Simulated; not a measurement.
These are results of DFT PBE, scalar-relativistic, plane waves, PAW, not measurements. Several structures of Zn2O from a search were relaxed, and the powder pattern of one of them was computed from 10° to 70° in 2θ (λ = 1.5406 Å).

Cu Kα1 powder pattern (kinematic, no thermal factors).
```csv
2θ (°),relative intensity
27.95,10
32.60,13
33.95,59
37.56,20
37.76,100
43.46,18
47.46,4
50.57,28
57.75,2
58.17,35
58.77,8
65.75,5
67.91,17
68.29,1
68.58,1
69.09,7
```

Question: Which structure gives it?
A. Space group P-3m1 (No. 164), trigonal, a = 3.021 Å, c = 4.627 Å. Around Zn lie 3 O at 2.18 Å and 3 Zn at 2.67 Å; O has 6 Zn at 2.18 Å.
B. Space group R-3m (No. 166), trigonal, a = 3.091 Å, c = 14.682 Å. Around Zn lie 3 O at 2.19 Å and 1 Zn at 2.36 Å; O is surrounded by 6 Zn at 2.19 Å.
C. Space group P3m1 (No. 156), trigonal, a = 3.169 Å, c = 9.570 Å. Zn on its first site is surrounded by 4 O at 1.95–1.99 Å; Zn on its second site is surrounded by 3 O at 2.02 Å and 3 Zn at 2.81 Å; O on its first site has 4 Zn at 1.96–1.99 Å; 3 more sites not described.

Answer: C. Its strongest line, at 2θ = 37.76°, has d = λ/(2 sin θ) = 2.381 Å and is the (1 0 2) reflection of the conventional P3m1 cell with a = 3.169 Å, c = 9.570 Å. The others have their strongest lines at 34.0° (R-3m); 39.5° (P-3m1). In energy it is the lowest of those shown.

These are computed cells and needn't be stable.

Time and hardware: 3 of the runs behind this (PBE cell relaxation; inputs of 3 to 6 atoms) took 46 s to 5.6 min of wall time each, on one thread of Intel Xeon at 2.5 GHz (Skylake/Cascade Lake). Launch command: `dft run input.yaml --threads 1 --pin off --max-ram 2560MiB --backend cpu --events-out ev --progress --plain --runs-dir out`. The hosts were shared, so the times are rough. The program was a development build.
